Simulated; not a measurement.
## An input for Sb₂Au

Sb₂Au is taken as a small cell with a point defect and displaced atoms (not relaxed), 3 atoms in the cell.

These are results of DFT, PBE, PAW, plane waves, scalar-relativistic (development build ahead of 0.2.0), not measurements.

```yaml
crystal:
  lattice:
    - [-0.002792, 3.257554, 3.233788]
    - [3.267685, -0.013539, 3.244535]
    - [3.24876, 3.249377, 0.005385]
  atoms:
    - { symbol: Sb, position: [0.999376, 0.079807, 0.990361] }
    - { symbol: Au, position: [0.274261, 0.242382, 0.234272] }
    - { symbol: Sb, position: [0.72342, 0.73067, 0.671692] }
hamiltonian:
  xc: pbe
  pseudopotentials: { kind: paw }
basis:
  ecutwfc: 420
kpoints:
  mp_grid: { grid: [7, 7, 7] }
scf:
  occupations: { method: fixed }
  lower_state_search: "off"
  max_iter: 50
output:
  forces: true
  stress: true
```

Launched as:
```sh
dft run input.yaml --threads 2 --pin off --max-ram 5120MiB --backend cpu --events-out ev --progress --plain --runs-dir out
```

Machine: 2 threads of Intel(R) Xeon(R) Processor @ 2.50GHz (Skylake/Cascade Lake), with other jobs on the host.

Q: Does the program run this input?

A: No, it refuses it: inconsistent input (scf.occupations.method, magnetization): a σ = 0 step fill (method: fixed, or a smearing width below the step floor) cannot realise an odd electron count (49) without a locked total moment — the per-k integer fill puts the same N_el/2 bands in each spin channel; set magnetization.spin_polarized: true with magnetization.spin_locking.lock_magnetization: hard and an odd magnetization.initial_magnetization (the unpaired electron then fills one channel), or use a smearing method with a finite width, such as fermi_dirac

Q: What has to change?

A: The setting at fault is “fixed occupations”: with Fermi–Dirac smearing of 0.1 eV and the automatic number of bands the same cell converges in 7 iterations, with no gap on the k-mesh. Changes that cure it: Fermi–Dirac smearing of 0.1 eV (7 iterations).
